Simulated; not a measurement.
**perovskite-structured LaCoO₃**

Method: PBE with spin–orbit coupling; two-component spinors; PAW, 420 eV, Γ-centred 8×8×8 mesh, 0.05 eV Gaussian smearing; PAW files: the program's generated set soft_2.

```
CELL_PARAMETERS angstrom
3.83756 0.00000 0.00000
0.00000 3.83756 0.00000
0.00000 0.00000 3.83756
ATOMIC_POSITIONS crystal
La 0.00000 0.00000 0.00000
Co 0.50000 0.50000 0.50000
O 0.00000 0.50000 0.50000
O 0.50000 0.50000 0.00000
O 0.50000 0.00000 0.50000
```

The start was a prototype's sites filled with these elements; the Crystallography Open Database holds the compound in this structure. The ideal cubic cell shuts out tilts of the octahedra, which such structures often take.

Magnetic state: ferromagnetic, site spin moments Co 1.44; O 0.18 μB, along [001] (Cartesian), which lowers the symmetry.

The run above is the reference. The same cell was run again with other input settings; several of them aren't fit for production, so the rows show the settings' effect and aren't properties of the material.

```tsv
keys changed	outcome	ΔE (meV/atom)	P (GPa)	gap on the mesh (eV)	cell moment (μB)	largest force component (eV/Å)	SCF iterations	rough core-seconds	new warnings
none (reference)	converged	0.0	0.0	metal	1.64	0.000	–	–	–
hamiltonian.xc: "pbe" → "pbesol"	converged	–	-8.0	metal	1.65	0.000	19	40	–
scf.mixing.algorithm: "anderson"; scf.mixing.beta: 0.7; scf.mixing.ndim: 16; kpoints.mp_grid.grid: [8, 8, 8] → [5, 5, 5]; scf.mixing.preconditioner: "none"	converged	-1.8	-1.6	metal	1.09	0.000	22	17	–
scf.algorithm: "direct_min"	converged	0.0	0.0	metal	1.64	0.000	14	100	–
scf.occupations.method: "gaussian" → "cold"; scf.occupations.width: 0.05 → 0.001; scf.convergence.dr2_threshold: 0.0001	converged	0.0	0.0	metal	1.64	0.000	15	50	force scf threshold loose
```

These changes also left energy (to 0.1 meV/atom), pressure, gap, moment and forces as in the reference: scf.initial_density.chi_scale: 0.0; accuracy: "high".

ΔE is the energy with the smearing extrapolated to zero. It is left out where the change alters the Hamiltonian or the spin treatment. The varied runs start from atomic densities (corrected by the program's trained start where that serves), with the default search for lower states unless a row changes it, while the reference went on from a saved state, so a magnet may end in another state whatever the setting.

(1) What happens with these changes: scf.occupations.method: "gaussian" → "methfessel_paxton"; scf.occupations.width: 0.05 → 0.15; kpoints.mp_grid.grid: [8, 8, 8] → [12, 12, 12]?

(2) What happens with these changes: scf.occupations.width: 0.05 → 0.001; basis.ecutwfc: 420 → "800 eV"; scf.n_extra_bands: 8?

Answers:

(1) outcome converged, ΔE (meV/atom) -0.6, P (GPa) -0.8, gap on the mesh (eV) metal, cell moment (μB) 1.40, largest force component (eV/Å) 0.000, SCF iterations 20, rough core-seconds 100.

(2) outcome converged, ΔE (meV/atom) -5.1, P (GPa) 0.0, gap on the mesh (eV) metal, cell moment (μB) 1.64, largest force component (eV/Å) 0.000, SCF iterations 18, rough core-seconds 90.

2 further runs (cut off, refused for memory, with changed atoms or starts, or in doubt) are left out.

Of the reference: Site moments are of spin, integrated over Gaussian weights of 0.5 Å, which gives about a tenth less on f atoms than spheres do. Compounds of this kind are often insulators, Mott or charge-transfer ones with an open 3d shell, so the metal found may come from the functional, which lacks a U or exact exchange, or from the structure. No antiparallel order was tried.

Hardware for the timed runs behind this: 4 threads of AMD EPYC 9R45 (Zen 5). The hosts were shared, and the program was a development build.
